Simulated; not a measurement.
Below is a relaxed structure of MnCu2. The cell was found from a structure generator's guess, not taken from experiment.

All numbers below come from DFT PBE, scalar-relativistic, plane waves, PAW. Cutoff 420 eV, Γ-centred mesh, Gaussian smearing, collinear spin.

```cif
data_structure
_symmetry_space_group_name_H-M 'P 1'
_symmetry_Int_Tables_number 1
_cell_length_a 4.1498
_cell_length_b 4.1498
_cell_length_c 2.5531
_cell_angle_alpha 90.000
_cell_angle_beta 90.000
_cell_angle_gamma 120.000
_cell_volume 38.08
loop_
_atom_site_label
_atom_site_type_symbol
_atom_site_fract_x
_atom_site_fract_y
_atom_site_fract_z
_atom_site_occupancy
Mn1 Mn 0.00000 0.00000 0.00000 1
Cu1 Cu 0.66667 0.33333 0.61651 1
Cu2 Cu 0.33333 0.66667 0.38349 1
```

Energies over the elements count from the elements' standard structures at the same level, with no fitted energy shifts.

Q: What space group does it have?

A: P-3m1 (No. 164), with Mn and Cu ordered on bcc sites. Conventional cell: a = 4.150 Å, c = 2.553 Å. Around Mn lie 2 Mn at 2.55 Å, 6 Cu at 2.59 Å and 6 Cu at 2.87 Å; around Cu lie 5 Cu at 2.47–2.55 Å, 3 Mn at 2.59 Å, 3 Mn at 2.87 Å and 3 Cu at 3.09 Å.

Q: How far does it lie from the elements in energy?

A: +0.18 eV/atom. It can't be a ground state, since the elements alone are lower.

Q: Is it a metal?

A: Yes, bands cross the Fermi level on the 12×12×18 mesh.

Q: Which magnetic moments does it keep?

A: 1.22 μB per atom net, the space between the atoms included; by site: Mn 3.4 μB.

The last run used collinear spin, a 12×12×18 mesh (in the run's order of axes) for its 3-atom cell and Gaussian smearing of 0.10 eV. Another magnetic order may lie lower. A structure relaxed within its symmetry needn't be a true minimum.

Wall time of the runs with 3 atoms in the input, where recorded: PBE single point, 13 s; PBE cell relaxation, 7 min. They ran on one thread of Arm Neoverse V1. Launch command: `dft run input.yaml --threads 1 --pin off --max-ram 2560MiB --backend cpu --events-out ev --progress --plain --runs-dir out`. The times give a sense of scale, and aren't a controlled comparison. The hosts were shared with other jobs. The program was a development build.
